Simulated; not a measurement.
CsI built on the rocksalt prototype, relaxed with r2SCAN, was run under altered settings. All numbers are computed, without spin polarisation but where a row says otherwise.

```xyz
2
Lattice="0.0000 3.8932 3.8932 3.8932 0.0000 3.8932 3.8932 3.8932 0.0000" Properties=species:S:1:pos:R:3 pbc="T T T"
Cs    0.0000    0.0000    0.0000
I     3.8932    3.8932    3.8932
```

The base run's other keys:
```yaml
kpoints:
  mp_grid: { grid: [4, 4, 4] }
hamiltonian:
  xc: hse06
scf:
  occupations: { method: fixed }
  n_extra_bands: 4
```

It takes 10 iterations with 2277 plane waves at 420 eV and 8 k points, and leaves a mean stress of +0.10 GPa. The gap over this mesh is 4.886 eV. It ran on 4 threads of Arm Neoverse N1 (shared host).

Outcomes, with energy and stress as changes against the base:
```tsv
setting	outcome	ΔF (meV/atom)	Δ mean stress (GPa)	gap on the mesh (eV)	iterations	wall time
PBE hybrid, exx coeff 0.05, omega 0.5 1/Å	converged	–	+0.1	4.015	9	21 s
PBE hybrid, exx coeff 0.2, omega 0.5 1/Å	converged	–	0.0	4.288	9	22 s
PBE hybrid, exx coeff 0.4, omega 0.1 1/Å	converged	–	-0.1	6.012	10	24 s
PBE hybrid, exx coeff 0.1, omega 0.3 1/Å	converged	–	+0.1	4.223	9	22 s
scf.occupations: methfessel_paxton 0.05	converged	0.0	0.0	4.886	11	22 s
```
A dash marks a value that wasn't obtained or can't be compared. Stress is positive in compression. The base took 22 s.

- PBE hybrid, exx coeff 0.05, omega 0.5 1/Å. That is 5 % exact exchange, screened with ω = 0.5 1/Å, against HSE06's 25 % screened at 0.208 1/Å. The mean stress moves by +0.1 GPa and the gap on the mesh by -0.871 eV (to 4.015). Totals of different functionals aren't comparable.
- PBE hybrid, exx coeff 0.2, omega 0.5 1/Å. That is 20 % exact exchange, screened with ω = 0.5 1/Å, against HSE06's 25 % screened at 0.208 1/Å. The mean stress moves by 0.0 GPa and the gap on the mesh by -0.598 eV (to 4.288). Totals of different functionals aren't comparable.
- PBE hybrid, exx coeff 0.4, omega 0.1 1/Å. That is 40 % exact exchange, screened with ω = 0.1 1/Å, against HSE06's 25 % screened at 0.208 1/Å. The mean stress moves by -0.1 GPa and the gap on the mesh by +1.126 eV (to 6.012). Totals of different functionals aren't comparable. The program warns that on this mesh the truncation of the exchange isn't bounded, so part of the change can be an error of the mesh.
- PBE hybrid, exx coeff 0.1, omega 0.3 1/Å. That is 10 % exact exchange, screened with ω = 0.3 1/Å, against HSE06's 25 % screened at 0.208 1/Å. The mean stress moves by +0.1 GPa and the gap on the mesh by -0.663 eV (to 4.223). Totals of different functionals aren't comparable.

Within 1 meV an atom, 0.1 GPa and 0.005 eV of the base stay: scf.occupations: methfessel_paxton 0.05.

Spin-orbit coupling is left out, which matters wherever the heavy atoms make up the band edges.

The program warns that its thresholds are loose for a hybrid's stress.

The meshes of the hybrids are coarse, so their gaps aren't converged to the digits shown.
